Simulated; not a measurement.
input.yaml

```yaml
crystal:
  lattice:
    - [1.6620166113, -7.6045394245, 0.0]
    - [1.6620166113, 7.6045394245, 0.0]
    - [0.0, 0.0, 4.7154034729]
  atoms:
    - { symbol: P, position: [0.0689909011, 0.9310090989, 0.9084753894] }
    - { symbol: P, position: [0.5689909011, 0.4310090989, 0.5915246106] }
    - { symbol: P, position: [0.9310090989, 0.0689909011, 0.0915246106] }
    - { symbol: P, position: [0.4310090989, 0.5689909011, 0.4084753894] }
hamiltonian:
  xc: revpbe
  pseudopotentials:
    kind: paw
    paw:
      P: "pseudopotentials/P.paw"
basis:
  ecutwfc: 420
  fft_grid_basis: typed
kpoints:
  mp_grid: { grid: [9, 9, 6], shift: [0, 0, 0] }
magnetization:
  spin_polarized: false
scf:
  occupations: { method: fermi_dirac, width: 0.05 }
```

and its output:

```
Engine: dft, x86_64-unknown-linux-gnu
Pseudopotentials: kind: paw
Pseudopotential: P, paw, valence charge 5, recommended cutoff 420 eV (normal) 
Functional definition: revPBE
  parameter kappa = 1.245
  parameter beta = 0.06672455060314922
  exchange = pbe_x(kappa = kappa, mu = beta*pi^2/3)
  correlation = pbe_c(beta = beta)
Crystal: 4 atoms, lattice volume = 119.195 Å³
Basis set: ecut = 420 eV, 2343 PW (Γ)
Bands: 14, of which v1, the nominal top of the filled ones, is band 10 counted from 1 (9 counted from 0)
Symmetry: 8 space group operations
Space group: Cmce (ITA 64), of the structure as read, at distance tolerance 4.9e-5 Å
k-points: 100 of 486
Non-local potential: P, projectors of the file, l = 0: 2, l = 1: 2, l = 2: 2
PAW form: soft (Blöchl's): semilocal exchange-correlation on the pseudo side does not see the compensation charge
PAW frozen core: P, regenerated for the run's functional, and the local potential with it (the file was generated under x = pbe(κ = 0.804, μ = 0.2195149727645171), c = pbe(β = 0.06672455060314922))
PAW one-centre angular grid: P, 110 points (default); XC on 64 Gauss nodes
Initial density: superposition of atomic densities (neutral atoms: chi_scale 0, normalization atom), corrected by the library's trained network
Initial wavefunctions: pseudopotential atomic-orbital guess
Functional: x = revpbe(κ = 1.245, μ = 0.2195149727645171), c = pbe(β = 0.06672455060314922)
SCF iter   1: F=—  HF=-3032.110402 eV  |F-HF|=—  |Δ(HF+E_count)|=         —  Δρ=2.83e-3  dr2=1.13e-2  ethr=1.77e-3  ⟨swp⟩=8.4  Hψ=11133  notcnv=0
SCF iter   2: F=—  HF=-3032.110166 eV  |F-HF|=—  |Δ(HF+E_count)|=   2.36e-4  Δρ=1.10e-3  dr2=2.61e-3  ethr=5.64e-5  ⟨swp⟩=2.5  Hψ=3551  notcnv=0
SCF iter   3: F=—  HF=-3032.109765 eV  |F-HF|=—  |Δ(HF+E_count)|=   4.01e-4  Δρ=6.67e-4  dr2=2.98e-4  ethr=1.31e-5  ⟨swp⟩=2.0  Hψ=2089  notcnv=0
SCF iter   4: F=—  HF=-3032.109898 eV  |F-HF|=—  |Δ(HF+E_count)|=   1.33e-4  Δρ=2.59e-4  dr2=5.00e-5  ethr=1.49e-6  ⟨swp⟩=2.6  Hψ=2698  notcnv=0
SCF iter   5: F=—  HF=-3032.109974 eV  |F-HF|=—  |Δ(HF+E_count)|=   7.58e-5  Δρ=5.21e-5  dr2=3.12e-6  ethr=2.50e-7  ⟨swp⟩=2.1  Hψ=2208  notcnv=0
SCF iter   6: F=-3032.109976 eV  HF=-3032.109976 eV  |F-HF|=1.69e-8  |Δ(HF+E_count)|=   2.44e-6  Δρ=6.77e-6  dr2=8.99e-8  ethr=5.00e-10  ⟨swp⟩=2.4  Hψ=4886  notcnv=0
SCF 1 converged in 6 iterations: F = -3032.109976 eV  dr2 = 8.99e-8
SCF converged after 6 iterations
Free energy (F): -3032.109976 eV
Harris-Foulkes:  -3032.109976 eV  (|F-HF|=1.69e-8)
Internal energy: -3032.109973 eV  (E = F + TS)
E sigma→0 (E₀):  -3032.109975 eV
Entropy (-TS):   -0.000003 eV (-0.001 meV/atom)
Fermi energy:    3.250487 eV
--- Per-component energies (eV) ---
  E_band       = -66.358428
  E_kinetic    = 277.388516
  E_local      = -856.695526  (includes V_loc(G=0)·N_el)
  E_nonlocal   = 133.328758
  E_hartree    = 324.233667
  E_xc         = -244.170309
  E_vxc        = -240.017722  (∫ρ·V_xc dr)
  E_paw        = -2286.095423  (= ΣΔE_a)
  E_vpaw       = -28.823189  (= ΣTr[D̂ρ^β])
  E_aug_tail   = 0.000013  (compensation charges beyond the density's cutoff)
  E_ewald      = -380.005944
  E_core_change = -0.093725  (= ΣΔE_core)
  E_smearing   = -0.000003  (= −TS)
  E_closure    = -0.000000  (closes the sum)
  Σ components = -3032.109976   (vs F -3032.109976, Δ=0.00e0)
```

Cost: the run behind this (4 atoms in its input) needed 8.2 s on 2 threads (processor not recorded). The program was a development build.
